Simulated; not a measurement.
# MgTe: levels at named points, part 2 of 2

Aim: the gap, band edges and levels at named points of MgTe.

unnamed code; DFT PBEsol, scalar-relativistic, plane waves, PAW. The steps go on from the part before. Steps at another level of theory say so in their titles or inputs.

### Step 5. The run at PBEsol on the hybrid's mesh

Contents of input.yaml:

```yaml
crystal:
  lattice:
    - [0.0, 3.2194288244, 3.2194288244]
    - [3.2194288244, 0.0, 3.2194288244]
    - [3.2194288244, 3.2194288244, 0.0]
  atoms:
    - { symbol: Mg, position: [0.0, 0.0, 0.0] }
    - { symbol: Te, position: [0.25, 0.25, 0.25] }
basis:
  ecutwfc: 420
kpoints:
  mp_grid: { grid: [4, 4, 4] }
  band_path:
    path:
      - [0.0, 0.0, 0.0]
      - [-0.5, -0.5, 0.0]
      - [-0.375, -0.375, 0.25]
      - [-0.375, 0.0, 0.375]
      - [0.0, 0.0, 0.5]
      - [-0.5, -0.25, 0.25]
    npoints: 1
hamiltonian:
  xc: pbesol
scf:
  occupations: { method: gaussian, width: 0.02 }
  n_extra_bands: 4
output:
  forces: true
  stress: true
  eigenvalues: true
```

Started as:

```
$ dft run input.yaml --threads 2 --pin off --max-ram 5120MiB --backend cpu --events-out ev --progress --plain --runs-dir out
```

Standard output:

```text
Warning: RAYON_NUM_THREADS=2 ignored (pool sized by the plan → 2); use --threads N
scf.n_extra_bands = 4 over 13 filled bands (N_el = 26.0): the run solves 17 bands
Engine: dft, aarch64-unknown-linux-gnu
Pseudopotentials: kind: paw
Pseudopotential: Mg, paw, valence charge 10, recommended cutoff 420 eV (normal), Mg.paw
Pseudopotential: Te, paw, valence charge 16, recommended cutoff 420 eV (normal), Te.paw
Functional definition: PBEsol
  exchange = pbesol_x
  correlation = pbesol_c
Crystal: 2 atoms, lattice volume = 66.737 Å³
Basis set: ecut = 420 eV, 1291 PW (Γ), exchange–correlation on 64×64×64 points (8 copies of the dense FFT grid, shifted against one another)
Bands: 17, of which v1, the nominal top of the filled ones, is band 13 counted from 1 (12 counted from 0)
Symmetry: 24 space group operations
Space group: F-43m (ITA 216), of the structure as read, at distance tolerance 4.1e-5 Å
k-points: 8 of 64 (time reversal used)
Non-local potential: Mg, projectors of the file, l = 0: 3, l = 1: 2, l = 2: 1
Non-local potential: Te, projectors of the file, l = 0: 2, l = 1: 2, l = 2: 2, l = 3: 2
PAW form: soft (Blöchl's): semilocal exchange-correlation on the pseudo side does not see the compensation charge
PAW frozen core: Mg, regenerated for the run's functional, and the local potential with it (the file was generated under x = pbe(κ = 0.804, μ = 0.2195149727645171), c = pbe(β = 0.06672455060314922))
PAW frozen core: Te, regenerated for the run's functional, and the local potential with it (the file was generated under x = pbe(κ = 0.804, μ = 0.2195149727645171), c = pbe(β = 0.06672455060314922))
PAW one-centre angular grid: Mg, 110 points (default); XC on 64 Gauss nodes
PAW one-centre angular grid: Te, 590 points (default); XC on 64 Gauss nodes
Initial density: superposition of atomic densities (neutral atoms: chi_scale 0, normalization atom), corrected by the library's trained network
Initial wavefunctions: pseudopotential atomic-orbital guess
Functional: x = pbesol(κ = 0.804, μ = 0.12345679012345678), c = pbesol(β = 0.046)
SCF iter   1: F=—  HF=-8815.184800 eV  |F-HF|=—  |Δ(HF+E_count)|=         —  Δρ=1.85e-3  dr2=2.15e-3  ethr=1.77e-3  ⟨swp⟩=6.1  Hψ=741  notcnv=0
preconditioner: auto → none  [insulator: Δε(μ)=2.344 eV  Ē_g=9.095 eV  σ=0.020 eV  W_gap=1.00  n_scr=14 (ndim 8)  ℏωp=12.9 eV  f_vac=0.109  D(μ)=0.00/eV (n_scr^D=0)  ε∞_Penn≈3.0]
SCF iter   2: F=—  HF=-8815.182773 eV  |F-HF|=—  |Δ(HF+E_count)|=   2.03e-3  Δρ=8.27e-4  dr2=2.88e-4  ethr=8.27e-6  ⟨swp⟩=2.4  Hψ=328  notcnv=0
SCF iter   3: F=—  HF=-8815.182768 eV  |F-HF|=—  |Δ(HF+E_count)|=   4.72e-6  Δρ=2.08e-4  dr2=2.26e-5  ethr=1.11e-6  ⟨swp⟩=2.0  Hψ=240  notcnv=0
SCF iter   4: F=—  HF=-8815.182754 eV  |F-HF|=—  |Δ(HF+E_count)|=   1.41e-5  Δρ=6.84e-5  dr2=2.69e-6  ethr=8.70e-8  ⟨swp⟩=2.0  Hψ=240  notcnv=0
SCF iter   5: F=—  HF=-8815.182755 eV  |F-HF|=—  |Δ(HF+E_count)|=   9.59e-7  Δρ=2.27e-5  dr2=3.73e-7  ethr=1.04e-8  ⟨swp⟩=2.0  Hψ=232  notcnv=0
SCF iter   6: F=-8815.182755 eV  HF=-8815.182755 eV  |F-HF|=5.33e-10  |Δ(HF+E_count)|=   8.83e-8  Δρ=2.97e-6  dr2=3.31e-9  ethr=3.85e-10  ⟨swp⟩=6.4  Hψ=619  notcnv=0
SCF 1 converged in 6 iterations: F = -8815.182755 eV  dr2 = 3.31e-9
NSCF: frozen V_eff on 6 k-points
SCF converged after 6 iterations
Free energy (F): -8815.182755 eV
Harris-Foulkes:  -8815.182755 eV  (|F-HF|=5.33e-10)
Internal energy: -8815.182755 eV  (E = F + TS)
E sigma→0 (E₀):  -8815.182755 eV
Fermi energy:    5.500456 eV
--- Per-component energies (eV) ---
  E_band       = -665.479069
  E_kinetic    = 256.991198
  E_local      = -3299.876945  (includes V_loc(G=0)·N_el)
  E_nonlocal   = -211.007592
  E_hartree    = 1569.329073
  E_xc         = -152.037414
  E_vxc        = -141.407896  (∫ρ·V_xc dr)
  E_paw        = -4866.956040  (= ΣΔE_a)
  E_vpaw       = -408.837029  (= ΣTr[D̂ρ^β])
  E_aug_tail   = -0.000197  (compensation charges beyond the density's cutoff)
  E_ewald      = -2112.058516
  E_core_change = 0.433677  (= ΣΔE_core)
  E_smearing   = -0.000000  (= −TS)
  E_closure    = -0.000000  (closes the sum)
  Σ components = -8815.182755   (vs F -8815.182755, Δ=0.00e0)
--- Forces (eV/Å), atoms counted from 1 ---
  atom   1  Mg     0.00000000    -0.00000000    -0.00000000
  atom   2  Te     0.00000000    -0.00000000     0.00000000
  max |Σ_I F_I| component: 1.86e-16 eV/Å
--- Stress (GPa, compression-positive) ---
        0.134042      -0.000000      -0.000000
       -0.000000       0.134042       0.000000
       -0.000000       0.000000       0.134042
  P = ⅓ Tr σ = 0.1340 GPa (1.340 kbar)
--- Band table (eV; the first three rows and the last of 8) ---
  k-point 0: bands = ["-70.3898", "-37.3315", "-37.3315", "-37.3315", "-30.6928", "-30.6928", "-30.6928", "-30.6843", "-30.6843", "-5.9282", "4.3300", "4.3300", "4.3300", "6.6707", "9.7717", "9.7717", "9.7717"]
  k-point 1: bands = ["-70.3898", "-37.3315", "-37.3315", "-37.3315", "-30.6930", "-30.6927", "-30.6927", "-30.6842", "-30.6842", "-5.6521", "2.3082", "4.0996", "4.0996", "7.7308", "10.0976", "10.0976", "10.3781"]
  k-point 2: bands = ["-70.3898", "-37.3316", "-37.3315", "-37.3315", "-30.6931", "-30.6925", "-30.6925", "-30.6842", "-30.6842", "-5.3233", "1.0477", "3.9053", "3.9053", "7.4959", "9.8068", "9.8068", "11.5222"]
  k-point 7: bands = ["-70.3898", "-37.3316", "-37.3315", "-37.3315", "-30.6931", "-30.6927", "-30.6921", "-30.6843", "-30.6840", "-5.1108", "1.6068", "2.4010", "2.8392", "8.7947", "9.9899", "10.4640", "10.6599"]
```

Run time: 0.86 s. Hardware: 2 threads of Arm Neoverse V2, shared host; peak memory 0.29 GiB.

Levels at named points, in eV from the top of the last band filled by count:

| point | band 11 | band 12 | band 13 | band 14 | band 15 | band 16 |
| --- | --- | --- | --- | --- | --- | --- |
| Γ | 0.00 | 0.00 | 0.00 | 2.34 | 5.44 | 5.44 |
| X | -3.09 | -1.21 | -1.21 | 2.70 | 3.48 | 9.60 |
| U | -2.84 | -1.99 | -0.97 | 3.35 | 5.17 | 7.89 |
| K | -2.84 | -1.99 | -0.97 | 3.35 | 5.17 | 7.89 |
| L | -3.28 | -0.42 | -0.42 | 3.17 | 5.48 | 5.48 |
| W | -2.72 | -1.93 | -1.49 | 4.46 | 5.66 | 6.13 |

### Step 6. The run at HSE06

Changes to input.yaml since step 5:

```diff
@@ -22,9 +22,11 @@
 hamiltonian:
-  xc: pbesol
+  xc: hse06
 scf:
-  occupations: { method: gaussian, width: 0.02 }
+  occupations: { method: fixed }
   n_extra_bands: 4
 output:
-  forces: true
-  stress: true
   eigenvalues: true
+  write_density: true
+  write_potential: true
+  elf: true
+  volumetric_format: npy
```

Started as:

```
$ dft run input.yaml --threads 2 --pin off --max-ram 5120MiB --backend cpu --events-out ev --progress --plain --runs-dir out
```

Standard output:

```text
Warning: RAYON_NUM_THREADS=2 ignored (pool sized by the plan → 2); use --threads N
scf.n_extra_bands = 4 over 13 filled bands (N_el = 26.0): the run solves 17 bands
Engine: dft, aarch64-unknown-linux-gnu
Pseudopotentials: kind: paw
Pseudopotential: Mg, paw, valence charge 10, recommended cutoff 420 eV (normal), Mg.paw
Pseudopotential: Te, paw, valence charge 16, recommended cutoff 420 eV (normal), Te.paw
Functional definition: HSE06
  parameter a = 0.25
  parameter omega = 0.11/bohr
  exchange = pbe_x - a*pbe_x_sr(omega) + a*exact_x_sr(omega)
  correlation = pbe_c
davidson cushion auto → on  (no smearing: the cushion is to keep the highest requested band from converging to the state above it; pin scf.eigensolver.cushion to override)
Crystal: 2 atoms, lattice volume = 66.737 Å³
Basis set: ecut = 420 eV, 1291 PW (Γ)
Bands: 17, of which v1, the nominal top of the filled ones, is band 13 counted from 1 (12 counted from 0)
Symmetry: 24 space group operations
Space group: F-43m (ITA 216), of the structure as read, at distance tolerance 4.1e-5 Å
k-points: 8 of 64 (time reversal used)
Non-local potential: Mg, projectors of the file, l = 0: 3, l = 1: 2, l = 2: 1
Non-local potential: Te, projectors of the file, l = 0: 2, l = 1: 2, l = 2: 2, l = 3: 2
PAW form: soft (Blöchl's): semilocal exchange-correlation on the pseudo side does not see the compensation charge
PAW frozen core: Mg, regenerated for the run's functional, and the local potential with it (the file was generated under x = pbe(κ = 0.804, μ = 0.2195149727645171), c = pbe(β = 0.06672455060314922))
PAW frozen core: Te, regenerated for the run's functional, and the local potential with it (the file was generated under x = pbe(κ = 0.804, μ = 0.2195149727645171), c = pbe(β = 0.06672455060314922))
PAW one-centre angular grid: Mg, 110 points (default); XC on 96 Gauss nodes
PAW one-centre angular grid: Te, 590 points (default); XC on 64 Gauss nodes
Initial density: superposition of atomic densities (neutral atoms: chi_scale 0, normalization atom), corrected by the library's trained network
Initial wavefunctions: pseudopotential atomic-orbital guess
Functional: x = pbe(κ = 0.804, μ = 0.2195149727645171), c = pbe(β = 0.06672455060314922), warm-up for x = pbe(κ = 0.804, μ = 0.2195149727645171) + 0.25 (exact − pbe) at short range (hse, ω = 0.20786987370883472 Å⁻¹), c = pbe(β = 0.06672455060314922); HSE06 as pw.x's `hse` composes it (authors' and Libxc's form: `xc: wpbeh`)
SCF iter   1: F=—  HF=-8905.486674 eV  |F-HF|=—  |Δ(HF+E_count)|=         —  Δρ=4.59e-4  dr2=2.35e-4  ethr=1.77e-3  ⟨swp⟩=2.0  Hψ=963  notcnv=0
preconditioner: auto → none  [insulator: Δε(μ)=2.461 eV  Ē_g=9.148 eV  n_scr=14 (ndim 8)  ℏωp=12.9 eV  f_vac=0.109]
iter 2 solved again at ethr=5.62e-8 eV; its pass at ethr=9.02e-7 eV (dr2=1.46e-5 eV) is discarded
SCF iter   2: F=-8905.486632 eV  HF=-8905.486629 eV  |F-HF|=2.21e-6  |Δ(HF+E_count)|=   4.46e-5  Δρ=1.69e-4  dr2=1.46e-5  ethr=5.62e-8  ⟨swp⟩=2.9  Hψ=751  notcnv=0
SCF 1 stopped early in 2 iterations: F = -8905.486632 eV  dr2 = 1.46e-5
Initial density: handed on by an earlier stage of this run
Initial wavefunctions: those handed on with the density
Functional: x = pbe(κ = 0.804, μ = 0.2195149727645171) + 0.25 (exact − pbe) at short range (hse, ω = 0.20786987370883472 Å⁻¹), c = pbe(β = 0.06672455060314922); HSE06 as pw.x's `hse` composes it (authors' and Libxc's form: `xc: wpbeh`)
Exchange kernel: α = 0.2500, screened, ω = 0.2079 Å⁻¹, Wigner–Seitz truncation, v(0) = 1039.7636 eV·Å³, q-mesh 4×4×4, nearest image of the exchange supercell L = 18.21 Å, pair-density grid 18×18×18, without the augmentation charges, whose exchange is taken in its separable form by FFT convolution over the k-point mesh (sized by the pseudopotential files, 25×25×25 at the most), smooth part of the exact exchange by density-matrix convolution
Frozen-core exchange: fock
SCF iter   1: F=—  HF=-8910.457487 eV  |F-HF|=—  |Δ(HF+E_count)|=         —  Δρ=3.04e-3  dr2=3.71e-3  ethr=5.61e-7  ⟨swp⟩=7.4  Hψ=701  notcnv=0
preconditioner: auto → none  [insulator: Δε(μ)=3.298 eV  Ē_g=10.375 eV  n_scr=14 (ndim 8)  ℏωp=12.9 eV  f_vac=0.109]
SCF iter   2: F=—  HF=-8910.455489 eV  |F-HF|=—  |Δ(HF+E_count)|=   2.00e-3  Δρ=1.14e-3  dr2=6.58e-4  ethr=5.61e-7  ⟨swp⟩=4.0  Hψ=497  notcnv=0
SCF iter   3: F=—  HF=-8910.458187 eV  |F-HF|=—  |Δ(HF+E_count)|=   2.70e-3  Δρ=5.18e-4  dr2=1.16e-4  ethr=5.61e-7  ⟨swp⟩=4.0  Hψ=493  notcnv=0
SCF iter   4: F=—  HF=-8910.458167 eV  |F-HF|=—  |Δ(HF+E_count)|=   1.98e-5  Δρ=1.19e-4  dr2=8.34e-6  ethr=4.15e-7  ⟨swp⟩=3.0  Hψ=337  notcnv=0
SCF iter   5: F=-8910.458196 eV  HF=-8910.458196 eV  |F-HF|=6.43e-9  |Δ(HF+E_count)|=   2.88e-5  Δρ=3.03e-5  dr2=5.31e-7  ethr=2.13e-8  ⟨swp⟩=4.2  Hψ=398  notcnv=0
SCF 2 stopped early in 5 iterations: F = -8910.458196 eV  dr2 = 5.31e-7
hybrid outer 1: dexx = +3.048e-3 eV, tail = 6.56e-5 eV
Exchange kernel: α = 0.2500, screened, ω = 0.2079 Å⁻¹, Wigner–Seitz truncation, v(0) = 1039.7636 eV·Å³, q-mesh 4×4×4, nearest image of the exchange supercell L = 18.21 Å, pair-density grid 18×18×18, without the augmentation charges, whose exchange is taken in its separable form by FFT convolution over the k-point mesh (sized by the pseudopotential files, 25×25×25 at the most), smooth part of the exact exchange by density-matrix convolution
Frozen-core exchange: fock
SCF iter   1: F=—  HF=-8910.458202 eV  |F-HF|=—  |Δ(HF+E_count)|=         —  Δρ=3.10e-5  dr2=8.74e-7  ethr=1.26e-6  ⟨swp⟩=2.0  Hψ=304  notcnv=0
preconditioner: auto → none  [insulator: Δε(μ)=3.338 eV  Ē_g=10.374 eV  n_scr=14 (ndim 8)  ℏωp=12.9 eV  f_vac=0.115]
iter 2 solved again at ethr=1.59e-10 eV; its pass at ethr=3.25e-9 eV (dr2=4.14e-8 eV) is discarded
SCF iter   2: F=-8910.458202 eV  HF=-8910.458202 eV  |F-HF|=1.84e-8  |Δ(HF+E_count)|=   2.89e-7  Δρ=1.00e-5  dr2=5.71e-8  ethr=1.59e-10  ⟨swp⟩=2.2  Hψ=761  notcnv=0
SCF 3 converged in 2 iterations: F = -8910.458202 eV  dr2 = 5.71e-8
hybrid outer 2: dexx = +1.551e-7 eV, tail = 1.41e-7 eV, Δε = 1.80e-3 eV (about 2.31e-4 eV left of the loop's levels)
NSCF: frozen V_eff on 6 k-points
hybrid SCF converged: 2 outer / 7 inner (+2 warm-up), last move |dexx| = 1.55e-7 eV, tail = 1.41e-7 eV
Stability not checked: this state was not tested for a lower state beside it, because the functional holds exact exchange (a hybrid, or Hartree-Fock), whose exchange loop this test does not read (fock_operator; see scf.lower_state_search)
Free energy (F): -8910.458202 eV
Frozen-core exchange: fock
Harris-Foulkes:  -8910.458202 eV  (|F-HF|=1.84e-8)
Internal energy: -8910.458202 eV  (E = F + TS)
E sigma→0 (E₀):  -8910.458202 eV
Fermi energy:    3.881369 eV
--- Per-component energies (eV) ---
  E_band       = -732.894123
  E_kinetic    = 256.572710
  E_local      = -3296.644602  (includes V_loc(G=0)·N_el)
  E_nonlocal   = -216.157379
  E_hartree    = 1572.038936
  E_xc         = -124.078405
  E_vxc        = -114.321196  (∫ρ·V_xc dr)
  E_exx        = -96.671323  (= α·E_x^exact, valence–valence)
  E_paw        = -4893.243832  (= ΣΔE_a)
  E_vpaw       = -313.077866  (= ΣTr[D̂ρ^β])
  E_aug_tail   = -0.000201  (compensation charges beyond the density's cutoff)
  E_ewald      = -2112.058516
  E_core_change = -0.215590  (= ΣΔE_core)
  E_smearing   = -0.000000  (= −TS)
  E_closure    = -0.000000  (closes the sum)
  Σ components = -8910.458202   (vs F -8910.458202, Δ=0.00e0)
--- Band table (eV; the first three rows and the last of 8) ---
  k-point 0: bands = ["-76.2485", "-41.1395", "-41.1395", "-41.1395", "-33.3939", "-33.3939", "-33.3939", "-33.3847", "-33.3847", "-7.2930", "3.8814", "3.8814", "3.8814", "7.2191", "10.2783", "10.2783", "10.2783"]
  k-point 1: bands = ["-76.2485", "-41.1397", "-41.1396", "-41.1396", "-33.3940", "-33.3938", "-33.3938", "-33.3846", "-33.3846", "-6.9776", "1.7649", "3.6346", "3.6346", "8.2434", "10.6222", "10.6222", "10.9673"]
  k-point 2: bands = ["-76.2485", "-41.1400", "-41.1396", "-41.1396", "-33.3940", "-33.3936", "-33.3936", "-33.3845", "-33.3845", "-6.5984", "0.3516", "3.4225", "3.4225", "7.9763", "10.3036", "10.3036", "12.1666"]
  k-point 7: bands = ["-76.2485", "-41.1399", "-41.1398", "-41.1398", "-33.3941", "-33.3937", "-33.3932", "-33.3846", "-33.3844", "-6.3527", "0.9526", "1.8280", "2.3148", "9.2385", "10.5638", "11.0766", "11.1795"]
```

Run time: 15 s. Hardware: 2 threads of Arm Neoverse V2, shared host; peak memory 0.84 GiB.

Levels at named points, in eV from the top of the last band filled by count:

| point | band 11 | band 12 | band 13 | band 14 | band 15 | band 16 |
| --- | --- | --- | --- | --- | --- | --- |
| Γ | 0.00 | 0.00 | 0.00 | 3.34 | 6.40 | 6.40 |
| X | -3.34 | -1.30 | -1.30 | 3.55 | 4.35 | 10.85 |
| U | -3.06 | -2.12 | -1.05 | 4.22 | 6.13 | 9.00 |
| K | -3.06 | -2.12 | -1.05 | 4.22 | 6.13 | 9.00 |
| L | -3.53 | -0.46 | -0.46 | 4.09 | 6.42 | 6.42 |
| W | -2.93 | -2.05 | -1.57 | 5.36 | 6.68 | 7.20 |

### Step 7. All levels side by side

| level | k mesh | gap (eV) | least direct gap (eV) | top at | bottom at | CPU time (s) |
| --- | --- | --- | --- | --- | --- | --- |
| PBEsol on the hybrid's mesh | 4×4×4 | 2.34 | 2.34 | Γ | Γ | 1.5 |
| HSE06 | 4×4×4 | 3.34 | 3.34 | Γ | Γ | 29 |

Gaps are by band count over the mesh and the named points; a gap of 0 means that the bands overlap or touch.

### Step 8. Summary of results

This closing draws on all 2 parts. Changes of volume or cell count from the first structure of part 1.

| quantity | value |
| --- | --- |
| relaxed cell (conventional) | a = 6.439 Å, b = 6.439 Å, c = 6.439 Å, α = 90.00°, β = 90.00°, γ = 90.00° |
| space group (0.01 Å) | F-43m (No. 216) |
| volume | 33.37 Å³/atom |
| formation energy (elements from runs with the same settings, not shown) | -0.83 eV/atom |
| gap, HSE06 | 3.34 eV, direct |

**Reading.** The relaxed volume is 1.2 % smaller than at the start. At HSE06 the gap is 3.34 eV, from Γ to Γ. Spin-orbit coupling is left out, which matters for the bands of Te.
